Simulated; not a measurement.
Input deck for the program, then the block of the output on the nuclei.

The cell is a COD entry, relaxed with PBE at fixed cell and then changed (volume scaled by 0.98, ions relaxed).

```yaml
crystal:
  lattice:
    - [4.956509058, 0.0, 0.0]
    - [0.0, 5.0161063613, 0.0]
    - [-0.8791496197, 0.0, 5.0897288967]
  atoms:
    - { symbol: Ta, position: [0.2937587584, 0.0456425054, 0.2158613039] }
    - { symbol: Ta, position: [0.7062412416, 0.5456425054, 0.2841386961] }
    - { symbol: Ta, position: [0.7062412416, 0.9543574946, 0.7841386961] }
    - { symbol: Ta, position: [0.2937587584, 0.4543574946, 0.7158613039] }
    - { symbol: "N", position: [0.4428338356, 0.7558993651, 0.4797965817] }
    - { symbol: "N", position: [0.5571661644, 0.2558993651, 0.0202034183] }
    - { symbol: "N", position: [0.5571661644, 0.2441006349, 0.5202034183] }
    - { symbol: "N", position: [0.4428338356, 0.7441006349, 0.9797965817] }
    - { symbol: O, position: [0.0620946046, 0.3258170329, 0.3467165315] }
    - { symbol: O, position: [0.9379053954, 0.8258170329, 0.1532834685] }
    - { symbol: O, position: [0.9379053954, 0.6741829671, 0.6532834685] }
    - { symbol: O, position: [0.0620946046, 0.1741829671, 0.8467165315] }
kpoints:
  mp_grid: { grid: [6, 6, 6] }
scf:
  occupations: { method: fermi_dirac, width: 0.02 }
hamiltonian:
  xc: pbe
  pseudopotentials: { kind: paw }
output:
  forces: true
  stress: true
  populations: true
  efg:
    quadrupole_moments_barn: { Ta: 3.17, "N": 0.02044, O: -0.02558 }
    contact_densities: true
relax:
  f_tol: 0.02
  max_steps: 60
```

```sh
dft run input.yaml --threads 4 --pin off --max-ram 8192MiB --backend cpu --events-out ev --progress --plain --runs-dir out
```

The run relaxes the ions first, and the block belongs to the relaxed positions.

Of the output, the block on the nuclei alone is shown; the set-up, the SCF iterations, energies, forces and stress are cut. One atom of each set with nearly equal values is shown.

```
--- PAW observables at the nuclei: V_zz in 10²¹ V/m², potentials from the cell's mean, atoms counted from 1 ---
  atom   1  Ta V_zz =   -13.866390   η = 0.7005   by run symmetry: allowed   C_q = -1062.8624 MHz
            electrostatic potential = -14493.426409 V   contact ρ = 8154516.093330 e/Å³
  atom   5  N  V_zz =    +1.093761   η = 0.5922   by run symmetry: allowed   C_q = +0.5406 MHz
            electrostatic potential = -524.658898 V   contact ρ = 1414.576564 e/Å³
  atom   9  O  V_zz =    -2.825719   η = 0.8441   by run symmetry: allowed   C_q = +1.7478 MHz
            electrostatic potential = -632.139744 V   contact ρ = 2156.683486 e/Å³
```

The relaxation (4 steps) took 35 s of wall time (2.1 min of CPU time) and 0.95 GiB at its peak, on 4 threads of Intel Xeon Platinum 8259CL CPU @ 2.50GHz (Skylake/Cascade Lake) (x86_64; 16 cores open to the job, memory cap 8.0 GiB, no GPU), a shared host with a load of 0.7 a core.

Without spin–orbit coupling the gradients at and beside Ta can be off by some per cent, at some sites by more. With these PAW files V_zz is typically within 2 to 3 % of all-electron values, but misses above 10 % occur on Ta. At this changed cell the PBE pressure is 9 GPa.
